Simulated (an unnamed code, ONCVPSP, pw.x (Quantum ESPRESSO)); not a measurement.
**pw.x on fcc K: one setting changed**

Potential: optimised norm-conserving Vanderbilt (ONCV), ONCVPSP 4.0.1.1 (patched build), PBE; core [Ne], reference 3s2 3p6 4s1; waves: 3s+4s: rc 1.85 bohr, ncon 3, nbas 7, qcut 6.9 1/bohr, 2 projectors; 3p: rc 2.10 bohr, ncon 3, nbas 7, qcut 5.1 1/bohr, 2 projectors, debl 0.3 Ha; d scattering state at 0.41 Ha: rc 1.85 bohr, ncon 3, nbas 8, qcut 5.8 1/bohr, local; local part: the d channel; core correction: none. In the p channel the program set the typed energies aside and used -0.691, 0.250 Ha.

The reference run (k-mesh 9³, cutoffs 45/180 Ry, Fermi–Dirac 0.01 Ry, mixing_beta 0.4, conv_thr 1e-9, no spin) gives 0.01 GPa at 74.503 Å³/atom, where all-electron LAPW gives -0.01 GPa. This run, with its own iteration cap, changes ecutrho/ecutwfc to 1.2, a wrong or extreme entry chosen on purpose.

```
&control
  calculation='scf', prefix='x', pseudo_dir='./', outdir='./tmp', tstress=.true., disk_io='none'
/
&system
  ibrav=0, nat=1, ntyp=1, ecutwfc=45, ecutrho=54, nbnd=12,
  occupations='smearing', smearing='fd', degauss=0.01
/
&electrons
  conv_thr=1e-09, mixing_beta=0.4, electron_maxstep=70
/
ATOMIC_SPECIES
K 1.0 K.UPF
CELL_PARAMETERS angstrom
  0.00000000 3.33975484 3.33975484
  3.33975484 0.00000000 3.33975484
  3.33975484 3.33975484 0.00000000
ATOMIC_POSITIONS crystal
K 0.0000 0.0000 0.0000
K_POINTS automatic
9 9 9 0 0 0
```

```bash
pw.x < K.scf.in > K.scf.out
```

Task: How does the run end?

Result: It converges in 12 iterations; the free energy moves by -15.0 meV/atom and the pressure by +0.25 GPa. Below 4 the density is truncated and F is no longer variational, so a small shift in one case is no licence.

```
Message from routine set_cutoff:
     ecutrho < 4*ecutwfc, are you sure?
     Message from routine setup:
     using ibrav=0 with symmetry is DISCOURAGED, use correct ibrav instead
     lattice parameter (alat)  =       8.9254  a.u.
     unit-cell volume          =     502.7712 (a.u.)^3
     number of electrons       =         9.00
     number of Kohn-Sham states=           12
     kinetic-energy cutoff     =      45.0000  Ry
     charge density cutoff     =      54.0000  Ry
     scf convergence threshold =      1.0E-09
     Exchange-correlation= PBE
     number of k points=    35  Fermi-Dirac smearing, width (Ry)=  0.0100
     Message from routine gk_sort:
     unexpected exit from do-loop
     Message from routine gk_sort:
     unexpected exit from do-loop
     iteration #  1     ecut=    45.00 Ry     beta= 0.40
     total energy              =     -56.55504502 Ry
     estimated scf accuracy    <       0.00129062 Ry
     iteration #  2     ecut=    45.00 Ry     beta= 0.40
     total energy              =     -56.55516553 Ry
     estimated scf accuracy    <       0.00029821 Ry
     iteration #  3     ecut=    45.00 Ry     beta= 0.40
     total energy              =     -56.55522155 Ry
     estimated scf accuracy    <       0.00003377 Ry
     [... 6 iterations left out ...]
     iteration # 10     ecut=    45.00 Ry     beta= 0.40
     total energy              =     -56.55522940 Ry
     estimated scf accuracy    <       0.00000008 Ry
     iteration # 11     ecut=    45.00 Ry     beta= 0.40
     total energy              =     -56.55522944 Ry
     estimated scf accuracy    <       0.00000002 Ry
     iteration # 12     ecut=    45.00 Ry     beta= 0.40
     the Fermi energy is     1.7636 ev
!    total energy              =     -56.55522951 Ry
     estimated scf accuracy    <          9.1E-10 Ry
     smearing contrib. (-TS)   =      -0.00346322 Ry
     The total energy is F=E-TS. E is the sum of the following terms:
     one-electron contribution =     -37.74232095 Ry
     hartree contribution      =      19.15371466 Ry
     xc contribution           =      -8.54145449 Ry
     ewald contribution        =     -29.42170551 Ry
     convergence has been achieved in  12 iterations
          total   stress  (Ry/bohr**3)                   (kbar)     P=        2.59
     Message from routine punch:
     Nothing written, as per user request (disk_io='none')
```

The run took about 14 s on one core of a shared host (Neoverse-N1, 64 threads, 124 GiB, load 58).

The version of Quantum ESPRESSO was 7.5.
